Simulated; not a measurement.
The calculation used DFT PBE, scalar-relativistic, plane waves, PAW. All cells share a 420 eV cutoff and Γ-centred k meshes spaced about 0.3 Å⁻¹ or finer (0.25 for metals, 2π included). Collinear spin where magnetic atoms keep a moment.

These are static total energies at zero pressure.

Two forms of CoSi3 were relaxed alike.

A. (ferromagnetic moments up to 0.2 μB)

```
CELL_PARAMETERS angstrom
2.69815 0.00000 0.00000
0.00000 2.69815 0.00000
0.00000 0.00000 6.89344
ATOMIC_POSITIONS crystal
Co 0.00000 0.00000 0.00000
Si 0.00000 0.00000 0.50000
Si 0.50000 0.50000 0.78548
Si 0.50000 0.50000 0.21452
```

B. (no moments)

```
CELL_PARAMETERS angstrom
5.76091 0.00000 0.00000
0.00000 5.76091 0.00000
0.00000 0.00000 6.88752
ATOMIC_POSITIONS crystal
Co 0.16281 0.83719 0.50000
Co 0.83719 0.16281 0.50000
Co 0.33719 0.33719 0.00000
Co 0.66281 0.66281 0.00000
Si 0.50000 0.00000 0.50000
Si 0.00000 0.50000 0.50000
Si 0.35109 0.64891 0.75659
Si 0.64891 0.35109 0.75659
Si 0.64891 0.35109 0.24341
Si 0.35109 0.64891 0.24341
Si 0.50000 0.00000 0.00000
Si 0.00000 0.50000 0.00000
Si 0.14891 0.14891 0.74341
Si 0.14891 0.14891 0.25659
Si 0.85109 0.85109 0.74341
Si 0.85109 0.85109 0.25659
```

Question: Which would you expect to be lower, and how large is the difference?

Answer: A is lower, by 111 meV/atom. A has Co and Si ordered on fcc sites, space group P4/mmm (No. 123), 12.5 Å³/atom and no gap on its mesh; B has space group P4_2/mnm (No. 136), 14.3 Å³/atom and no gap. B holds Si–Si pairs (shortest 2.43 Å); in A the shortest Si–Si distance is 2.70 Å, near bonding range too. Their magnetic states differ too, which can make part of the margin. The denser one is the lower, and pressure would at first widen the difference. In A, Co is surrounded by 8 Si at 2.41 Å and 4 Co at 2.70 Å; Si on a site of symmetry 4/mmm is surrounded by 12 Si at 2.70–2.74 Å; around Si on a site of symmetry 4mm lie 4 Co at 2.41 Å, 8 Si at 2.70–2.74 Å and 1 Si at 2.96 Å. In B, Co has 2 Si at 2.16 Å, 6 Si at 2.34–2.46 Å and 1 Co at 2.65 Å; Si on a site of symmetry 2/m has 2 Co at 2.16 Å; around Si on a site of symmetry m lie 3 Co at 2.34–2.46 Å and 1 Si at 2.43 Å. Both come from trial cells of a structure search, whose lowest cell (C222_1, 13.7 Å³/atom) lies 151 meV/atom below the lower of the two.

The magnetic state reached may not be the lowest. Trial moments fell under 0.15 μB along the way in P4_2/mnm; another start might hold them. Cells relaxed within their symmetry can be saddle points. Some candidate types were left out of the draw beforehand, so a known form may be missing.

Run times: 4 of the runs behind this (PBE cell relaxation; inputs of 4 to 16 atoms) took 95 s to 5.2 min of wall time each, on one thread of AMD EPYC 7R43 (Zen 3). Launch command: `dft run input.yaml --threads 1 --pin off --max-ram 2560MiB --backend cpu --events-out ev --progress --plain --runs-dir out`. The hosts were shared with other jobs. The program was a development build.
